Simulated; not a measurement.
**Which arrangement of a defect in wurtzite ZnO is lowest?**

Calculated with an electronic-structure code (density functional theory, PAW, plane waves); no spin–orbit coupling unless a column names it. Supercell Zn48O48, charge 0, a = 9.690 Å, b = 11.189 Å, c = 10.429 Å, α = 90.00°, β = 90.00°, γ = 90.00°, the single k point (¼, ¼, ¼) without its symmetry partners. All starts hold the same atoms, so total energies compare directly. Each was relaxed with PBEsol in a fixed cell; other functionals are single points on PBEsol atoms.

Starts (places in fractions of the cell):
- start 1: Zn started on an O site and O started on a Zn site, 1.98 Å apart on the ideal sites at (0.500, 0.583, 0.439; 0.500, 0.583, 0.249)
- start 2: Zn started on an O site and O started on a Zn site, 8.14 Å apart on the ideal sites at (0.500, 0.583, 0.439; 0.000, 0.167, 0.999)
- start 3: Zn started on an O site and O started on a Zn site, 1.97 Å apart on the ideal sites at (0.500, 0.583, 0.439; 0.500, 0.417, 0.499)

Q: Which start is likely to end lowest, and by about how much?

A: PBEsol: start 1, by 0.19 eV over the next; r²SCAN: start 1, by 0.17 eV over the next; HSE06: start 1, by 0.15 eV over the next.

```
  start  PBEsol energy above the lowest (eV)  r²SCAN energy above the lowest (eV)  HSE06 energy above the lowest (eV)  moment (μB; PBEsol, HSE06)     nearest atoms at the end (Å)
start 1                                 0.00                                 0.00                                0.00                 0 (no spin)  O 1.96, O 1.97, O 1.99, Zn 2.60
start 2                                 0.19                                 0.17                                0.15                 0 (no spin)  O 1.99, O 1.99, O 2.00, Zn 2.79
start 3                                 0.21                                 0.17                                0.17                 0 (no spin)  O 1.95, O 1.99, O 2.02, Zn 2.67
```

The functionals agree on the lowest. By HSE06 the Boltzmann weight of the second against the lowest is about 0.2 at 1000 K, before site counts and vibrations. These cells hold the atoms of the perfect crystal, which lies lower still; ends that have partly healed gain by that. In start 1, start 2, start 3 an atom moved over 1.2 Å, so the end is another structure than the start's name says.

Nearest atoms count from the first placed atom, else from the first vacant site. Each end is a point of small forces, not tested as a minimum, and a lower structure may exist that no start reached.

Wall times with 96 atoms in the input: r2SCAN single point (3 runs), 4.8 to 6 s each; PBEsol relaxation (3 runs), 15 to 57 s each; HSE06 single point (3 runs), 37 to 38 s each. They ran on one NVIDIA GB200 GPU, with 8 threads of Arm Neoverse V2. Launch command: `dft run in.yaml --threads 8 --pin off --max-ram 118750MiB --runs-dir r --events-out ev --progress --plain --backend cuda --devices 0, --max-vram 170GiB`. This isn't a like-for-like benchmark. The hosts were shared, and the program was a development build.
